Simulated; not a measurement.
The calculation used DFT PBE, scalar-relativistic, plane waves, PAW. Cutoff 420 eV, Γ-centred meshes of about 0.25 Å⁻¹ or finer for metals and 0.3 Å⁻¹ for insulators (2π included), Gaussian smearing. No spin polarisation.

All energies are static (0 K, no zero-point motion).

Two forms of Ta₃BN₃ were relaxed alike.

1.

Space group Pmm2 (No. 25). a = 3.707 Å, b = 4.268 Å, c = 6.264 Å, α = 90.00°, β = 90.00°, γ = 90.00°
```
atom  site  symmetry       x       y       z
  Ta    1a       mm2  0.0000  0.0000  0.6416
  Ta    1c       mm2  0.5000  0.0000  0.1923
  Ta    1d       mm2  0.5000  0.5000  0.8376
   B    1c       mm2  0.5000  0.0000  0.8326
   N    1b       mm2  0.0000  0.5000  0.6898
   N    1d       mm2  0.5000  0.5000  0.1484
   N    1a       mm2  0.0000  0.0000  0.3242
```

2.

Space group Pm-3m (No. 221). a = 4.352 Å, b = 4.352 Å, c = 4.352 Å, α = 90.00°, β = 90.00°, γ = 90.00°
```json
{"atom": "Ta", "site": "3d", "symmetry": "4/mm.m", "x": "0.5000", "y": "0.0000", "z": "0.0000"}
{"atom": "B", "site": "1a", "symmetry": "m-3m", "x": "0.0000", "y": "0.0000", "z": "0.0000"}
{"atom": "N", "site": "3c", "symmetry": "4/mm.m", "x": "0.0000", "y": "0.5000", "z": "0.5000"}
```

**Question.** Which is lower in energy, and by how much?

**Answer.** Cell 2 is lower, by 167 meV/atom. Cell 1 has space group Pmm2 (No. 25), 14.2 Å³/atom and no gap on its mesh; cell 2 has space group Pm-3m (No. 221), 11.8 Å³/atom and no gap. Counting B or N atoms around Ta (for each partner element, those within 1.25 times its shortest distance or 1.15 times the sum of covalent radii, where it is the nearest in units of that sum or under 1.3), cell 1 has Ta 5 and cell 2 has Ta 6. The denser one is the lower, and pressure would at first widen the difference. In cell 1, around Ta on its first site lie 1 N at 1.99 Å, 2 N at 2.16 Å, 2 B at 2.21 Å and 4 Ta at 3.08 Å; B has 5 Ta at 2.13–2.25 Å; N on its first site has 4 Ta at 2.07–2.16 Å; 4 more sites not described. In cell 2, Ta is surrounded by 2 B at 2.18 Å, 4 N at 2.18 Å and 8 Ta at 3.08 Å; B is surrounded by 6 Ta at 2.18 Å; around N lie 4 Ta at 2.18 Å. Both come from trial cells of a structure search.

Spin–orbit coupling, which can matter for Ta, is left out. Trial moments fell under 0.15 μB along the way in Pmm2 and Pm-3m; another start might hold them. Cell 2 has imaginary phonons (to 67i cm⁻¹ on its k mesh, which matters in a metal), so it may be a saddle point. A kick in its own cell came back all the same. Other cells relaxed within their symmetry can be saddle points.

Wall time of the runs, where recorded: PBE single point (3 runs, 7 atoms), 6.7 to 49 s each on one thread; PBE cell relaxation (2 runs, 7 atoms), 22 s to 5 min each on one thread; PBE phonon run, 6.3 min on 3 threads. They ran on Arm Neoverse V1. Launch command of the longest: `dft run input.yaml --threads 3 --pin off --max-ram 7680MiB --backend cpu --events-out ev --progress --plain --runs-dir out`. This isn't a like-for-like benchmark. The hosts were shared, and the program was a development build.
